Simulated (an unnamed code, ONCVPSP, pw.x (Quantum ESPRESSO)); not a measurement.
**From atom to crystal: ONCV potential for zirconium**

```
Element                 : Zr
Generator               : ONCVPSP 4.0.1.1 (patched build)
Type                    : optimised norm-conserving Vanderbilt (ONCV)
Functional              : PBEsol
Relativity              : scalar-relativistic
Frozen core             : [Kr]
Valence charge          : 4
Reference configuration : 4d2 5s2
Partial waves           : 5s: rc 3.25 bohr, ncon 3, nbas 7, qcut 1.7 1/bohr, 3 projectors, debl 1.1 Ha; p scattering state at 0.09 Ha: rc 2.75 bohr, ncon 4, nbas 7, qcut 3.1 1/bohr, 1 projector; 4d: rc 2.30 bohr, ncon 4, nbas 8, qcut 5.3 1/bohr, 2 projectors, debl 3.5 Ha
Local potential         : polynomial inside 1.55 bohr (lpopt 2, dvloc0 4 Ha)
Core correction         : Teter function, fcfact 5, rcfact 1.7
```

In the p channel the program set the typed energies aside and used 0.050 Ha.

Crystal test: fcc Zr in pw.x 7.5, no spin, 13³ k-points, Fermi–Dirac smearing 0.01 Ry, cutoffs 50/200 Ry. The lattice is a test structure that the element need not adopt, and mesh and smearing are coarse.

pw.x input:

```
&control
  calculation='scf', prefix='x', pseudo_dir='./', outdir='./tmp', tstress=.true., disk_io='none'
/
&system
  ibrav=0, nat=1, ntyp=1, ecutwfc=50, ecutrho=200, nbnd=9,
  occupations='smearing', smearing='fd', degauss=0.01
/
&electrons
  conv_thr=1e-09, mixing_beta=0.4, electron_maxstep=70
/
ATOMIC_SPECIES
Zr 1.0 Zr.UPF
CELL_PARAMETERS angstrom
  0.00000000 2.23307465 2.23307465
  2.23307465 0.00000000 2.23307465
  2.23307465 2.23307465 0.00000000
ATOMIC_POSITIONS crystal
Zr 0.0000 0.0000 0.0000
K_POINTS automatic
13 13 13 0 0 0
```

```bash
pw.x < Zr.scf.in > Zr.scf.out
```

How does the run end?

It converges; the pressure is 3.69 GPa against 0.28 GPa from all-electron LAPW. The largest radius (3.25 bohr) exceeds half the bond length (2.98 bohr), so the spheres overlap, which is one possible source of error among others. This is a poor potential for the solid. The log shows:

```
     number of electrons       =         4.00
     number of Kohn-Sham states=            9
     kinetic-energy cutoff     =      50.0000  Ry
     charge density cutoff     =     200.0000  Ry
     scf convergence threshold =      1.0E-09
     Exchange-correlation= PBESOL
     number of k points=    84  Fermi-Dirac smearing, width (Ry)=  0.0100
     iteration #  1     ecut=    50.00 Ry     beta= 0.40
     total energy              =      -8.68309691 Ry
     estimated scf accuracy    <       0.00313172 Ry
     iteration #  2     ecut=    50.00 Ry     beta= 0.40
     total energy              =      -8.68294828 Ry
     estimated scf accuracy    <       0.00063636 Ry
     iteration #  3     ecut=    50.00 Ry     beta= 0.40
     total energy              =      -8.68304394 Ry
     estimated scf accuracy    <       0.00001825 Ry
     iteration #  4     ecut=    50.00 Ry     beta= 0.40
     total energy              =      -8.68304570 Ry
     estimated scf accuracy    <       0.00000211 Ry
     iteration #  5     ecut=    50.00 Ry     beta= 0.40
     total energy              =      -8.68304612 Ry
     estimated scf accuracy    <       0.00000008 Ry
     iteration #  6     ecut=    50.00 Ry     beta= 0.40
     total energy              =      -8.68304614 Ry
     estimated scf accuracy    <          5.9E-09 Ry
     iteration #  7     ecut=    50.00 Ry     beta= 0.40
     the Fermi energy is     9.0392 ev
!    total energy              =      -8.68304614 Ry
     estimated scf accuracy    <          1.4E-10 Ry
     smearing contrib. (-TS)   =      -0.00647082 Ry
     The total energy is F=E-TS. E is the sum of the following terms:
     one-electron contribution =       5.58909916 Ry
     hartree contribution      =       0.04061797 Ry
     xc contribution           =      -5.61440374 Ry
     ewald contribution        =      -8.69188871 Ry
     convergence has been achieved in   7 iterations
          total   stress  (Ry/bohr**3)                   (kbar)     P=       36.94
     Message from routine punch:
     Nothing written, as per user request (disk_io='none')
```

Cost: one of the runs behind this, made with ONCVPSP, needed 6.3 s (wall time) on one thread of Intel Xeon Platinum 8259CL. Command: `oncvpsp.x < Zr.dat > Zr.out`. The host was shared with other jobs, which can slow a run.
